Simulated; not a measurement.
Method: DFT PBE, scalar-relativistic, plane waves, PAW. All cells share a 420 eV cutoff and Γ-centred k meshes spaced at most about 0.3 Å⁻¹ (about 0.25 or finer for metals, 2π included). No spin polarisation.

Each guess is relaxed in cell and atoms at zero pressure, on a coarse mesh first where it starts far from rest and then on a converged one. The steps can't lower the symmetry of the start, but it can rise. Energies are static (0 K, no zero-point motion).

Two unrelaxed guesses for Yb2B2Mo:

Guess 1.

```cif
data_structure
_symmetry_space_group_name_H-M 'P-3m1'
_symmetry_Int_Tables_number 164
_cell_length_a 3.9947
_cell_length_b 3.9947
_cell_length_c 6.9355
_cell_angle_alpha 90.000
_cell_angle_beta 90.000
_cell_angle_gamma 120.000
_cell_volume 95.85
loop_
_atom_site_label
_atom_site_type_symbol
_atom_site_symmetry_multiplicity
_atom_site_Wyckoff_symbol
_atom_site_fract_x
_atom_site_fract_y
_atom_site_fract_z
_atom_site_occupancy
Yb1 Yb 2 d 0.33333 0.66667 0.62980 1
B1 B 2 d 0.33333 0.66667 0.26170 1
Mo1 Mo 1 a 0.00000 0.00000 0.00000 1
```

Guess 2.

```cif
data_structure
_symmetry_space_group_name_H-M 'P6/mmm'
_symmetry_Int_Tables_number 191
_cell_length_a 4.9767
_cell_length_b 4.9767
_cell_length_c 6.9949
_cell_angle_alpha 90.000
_cell_angle_beta 90.000
_cell_angle_gamma 120.000
_cell_volume 150.03
loop_
_atom_site_label
_atom_site_type_symbol
_atom_site_symmetry_multiplicity
_atom_site_Wyckoff_symbol
_atom_site_fract_x
_atom_site_fract_y
_atom_site_fract_z
_atom_site_occupancy
Yb1 Yb 2 e 0.00000 0.00000 0.40570 1
B1 B 2 c 0.33333 0.66667 0.00000 1
Mo1 Mo 1 a 0.00000 0.00000 0.00000 1
```

Question: Which guess leads to the lower structure, and by how much?

Answer: Guess 1 ends lower, by 0.75 eV/atom. Guess 1: P-3m1 at 19.2 Å³/atom → P-3m1 at 17.2 Å³/atom; Guess 2: P6/mmm at 30.0 Å³/atom → P6/mmm at 22.3 Å³/atom. Counting B atoms around Mo and Yb (those within 1.25 times the shortest such distance or 1.15 times the sum of covalent radii, 1.27 where that leaves under three; the shortest distance is added where it exceeds 1.18 times the sum of covalent radii), the end of guess 1 has Yb 3, Mo 6 and the end of guess 2 has Yb 6 from 3.6 Å, Mo 6. End of guess 1. Conventional cell: a = 3.320 Å, c = 8.995 Å. Around Yb lie 3 B at 2.52 Å, 6 Yb at 3.32 Å and 3 Mo at 3.42 Å; B is surrounded by 3 Mo at 2.26 Å and 3 Yb at 2.52 Å; Mo has 6 B at 2.26 Å, 6 Mo at 3.32 Å and 6 Yb at 3.42 Å. End of guess 2. Conventional cell: a = 3.767 Å, c = 9.088 Å. Yb is surrounded by 1 Mo at 2.82 Å; B is surrounded by 3 B at 2.17 Å and 3 Mo at 2.17 Å; around Mo lie 6 B at 2.17 Å and 2 Yb at 2.82 Å.

Ends held by symmetry can be saddle points. The 4f shell of Yb is treated without a Hubbard U.
